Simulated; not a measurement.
# AuCN: the cost of one run

Program: an electronic-structure code. Level of theory: DFT LDA, scalar-relativistic, plane waves, PAW. These are calculated values, not measurements.

### Step 1. The structure to begin with

The structure is hexagonal, space group P6mm (No. 183). The conventional cell has a = 3.662 Å, b = 3.662 Å, c = 5.113 Å, α = 90.00°, β = 90.00°, γ = 120.00°. C (site symmetry 6mm) has 1 N at 1.17 Å as nearest neighbours. Around Au (site symmetry 6mm) lie 1 C at 1.94 Å and 1 N at 2.00 Å. Around N (site symmetry 6mm) lie 1 C at 1.17 Å.

As a file:

```
CELL_PARAMETERS angstrom
3.66158 0.00000 0.00000
-1.83079 3.17102 0.00000
0.00000 0.00000 5.11346
ATOMIC_POSITIONS crystal
C 0.00000 0.00000 0.39928
Au 0.00000 0.00000 0.01914
N 0.00000 0.00000 0.62758
```

Source of the structure: the Materials Project (structure only).

### Step 2. Probe: one point at the start

input.yaml reads:

```yaml
crystal:
  lattice:
    - [3.661579871, 0.0, 0.0]
    - [-1.8307899355, 3.1710211862, 0.0]
    - [0.0, 0.0, 5.113458]
  atoms:
    - { symbol: C, position: [0.0, 0.0, 0.39928] }
    - { symbol: Au, position: [0.0, 0.0, 0.019144] }
    - { symbol: "N", position: [0.0, 0.0, 0.627577] }
basis:
  ecutwfc: 420
kpoints:
  mp_grid: { grid: [6, 6, 4] }
hamiltonian:
  xc: lda
scf:
  occupations: { method: gaussian, width: 0.1 }
output:
  forces: true
  stress: true
  eigenvalues: true
```

**Question.** How long does this run take on 1 thread of an Arm CPU, shared host, and how much memory does it need?

About 2 s, with a peak of 0.3 GiB.
